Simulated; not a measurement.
# TlBiS2: further runs on the relaxed cell

The task here is to estimate one member of a computed series from the others.

Method: DFT PBE, scalar-relativistic, plane waves, PAW.

1 further run of the same task is left out (set aside as unsound or not needed).

## The starting structure

It takes space group R-3m (No. 166, trigonal). The conventional cell has a = 4.157 Å, b = 4.157 Å, c = 22.341 Å, α = 90.00°, β = 90.00°, γ = 120.00°. Around Tl (site symmetry -3m) lie 6 S at 3.23 Å. Around Bi (site symmetry -3m) lie 6 S at 2.87 Å. S (site symmetry 3m) has 3 Bi at 2.87 Å and 3 Tl at 3.23 Å as nearest neighbours.

Structure file:

```cif
data_structure
_symmetry_space_group_name_H-M 'R-3m:H'
_symmetry_Int_Tables_number 166
_cell_length_a 4.1567
_cell_length_b 4.1567
_cell_length_c 22.3414
_cell_angle_alpha 90.000
_cell_angle_beta 90.000
_cell_angle_gamma 120.000
_cell_volume 334.30
loop_
_atom_site_label
_atom_site_type_symbol
_atom_site_symmetry_multiplicity
_atom_site_Wyckoff_symbol
_atom_site_fract_x
_atom_site_fract_y
_atom_site_fract_z
_atom_site_occupancy
Tl1 Tl 3 b 0.66667 0.33333 0.83333 1
Bi1 Bi 3 a 0.00000 0.00000 0.00000 1
S1 S 6 c 0.33333 0.66667 0.92984 1
```

It is the result of an earlier relaxation at this level (volume 27.86 Å³/atom; gap on the mesh: 0.50 eV).

Set-up of the first run:

Contents of input.yaml:

```yaml
crystal:
  lattice:
    - [2.0573382769, 1.187804808, 7.3719038875]
    - [-2.0573382769, 1.187804808, 7.3719038875]
    - [0.0, -2.3756096159, 7.3719038875]
  atoms:
    - { symbol: Tl, position: [0.5, 0.5, 0.5] }
    - { symbol: Bi, position: [0.0, 0.0, 0.0] }
    - { symbol: S, position: [0.2631764241, 0.2631764241, 0.2631764241] }
    - { symbol: S, position: [0.7368235759, 0.7368235759, 0.7368235759] }
basis:
  ecutwfc: 420
kpoints:
  mp_grid: { grid: [12, 12, 12] }
hamiltonian:
  xc: pbe
scf:
  occupations: { method: gaussian, width: 0.02 }
output:
  forces: true
  stress: true
  eigenvalues: true
relax:
  adjacent_minimum: "off"
  f_tol: 0.01
  max_steps: 30
  cell: { stress_tol: 0.1, fix: [volume] }
```

Run with:

```console
$ dft run input.yaml --threads 2 --pin off --max-ram 5120MiB --backend cpu --events-out ev --progress --plain --runs-dir out
```

Steps of the session up to this table: Volume × 0.97; The cell scaled to 1.03 of its volume; The cell scaled to 0.94 of its volume; Point at V/V0 = 1.06; The cell scaled to 0.91 of its volume; Volume × 1.10; Volume × 0.88.

One table of the session follows, with a row left open; its other results are not shown here.

| volume (Å³/atom) | energy above the lowest point (meV/atom) | pressure (GPa) | gap on the mesh (eV) |
| --- | --- | --- | --- |
| 24.515 | 64.5 | 6.96 | 0.01 |
| 25.351 | 34.1 | 4.76 | 0.14 |
| 26.187 | ? | ? | ? |
| 27.022 | 3.4 | 1.34 | 0.40 |
| 27.858 | 0.0 | 0.01 | 0.50 |
| 28.694 | 3.0 | -1.12 | 0.59 |
| 29.529 | 11.3 | -2.06 | 0.68 |
| 30.644 | 29.2 | -3.08 | 0.78 |

**Question.** Estimate the row for volume (Å³/atom) = 26.187.

Worked estimate for «energy above the lowest point (meV/atom)». A straight line through the neighbours (25.351, 34.1) and (27.022, 3.4) gives 34.1 + (3.4 − 34.1) × (26.187 − 25.351) / (27.022 − 25.351) = 18.7; a parabola fitted to 4 rows on both sides gives 14.2.

**Answer.** energy above the lowest point (meV/atom): 14.3; pressure (GPa): 2.91; gap on the mesh (eV): 0.28. In «energy above the lowest point (meV/atom)» the line misses by +4.4 and the parabola by -0.1.

Timing: 9 of the runs behind this (inputs of 4 atoms) needed 95 s to 14 min of wall time each (median 2.1 min), on 2 threads (processor not recorded). Among them: PBE fixed-volume relaxation (7 runs), 95 s to 2.2 min each; PBE cell relaxation, 3 min. The times give a sense of scale, and aren't a controlled comparison. The program was a development build.
